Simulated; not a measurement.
Input and command of a plane-wave DFT calculation:

```yaml
crystal:
  lattice:
    - [0.0, 3.5046380856, 3.5046380856]
    - [3.5046380856, 0.0, 3.5046380856]
    - [3.5046380856, 3.5046380856, 0.0]
  atoms:
    - { symbol: Cu, position: [0.5, 0.5, 0.5] }
    - { symbol: Cu, position: [0.75, 0.75, 0.75] }
    - { symbol: Te, position: [0.0, 0.0, 0.0] }
    - { symbol: Te, position: [0.25, 0.25, 0.25] }
basis:
  ecutwfc: 420
kpoints:
  mp_grid: { grid: [4, 4, 4] }
hamiltonian:
  xc: pbe
scf:
  occupations: { method: gaussian, width: 0.1 }
  lower_state_search: "off"
output:
  forces: true
  stress: true
  eigenvalues: true
```

```bash
dft run input.yaml --threads 1 --pin off --max-ram 2560MiB --backend cpu --events-out ev --progress --plain --runs-dir out
```

Processor: Arm Neoverse V1, 1 thread, on a host shared with other jobs.

**Question.** How long does it run, and how much memory does it take?

**Answer.** About 2.4 s on 1 thread of Arm Neoverse V1 (shared host), peak memory 0.34 GiB. It solves 42 bands at 8 k points (the mesh reduced by the symmetry that the task leaves, which can be less than the crystal's) with about 1687 plane waves, in 7 SCF iterations.
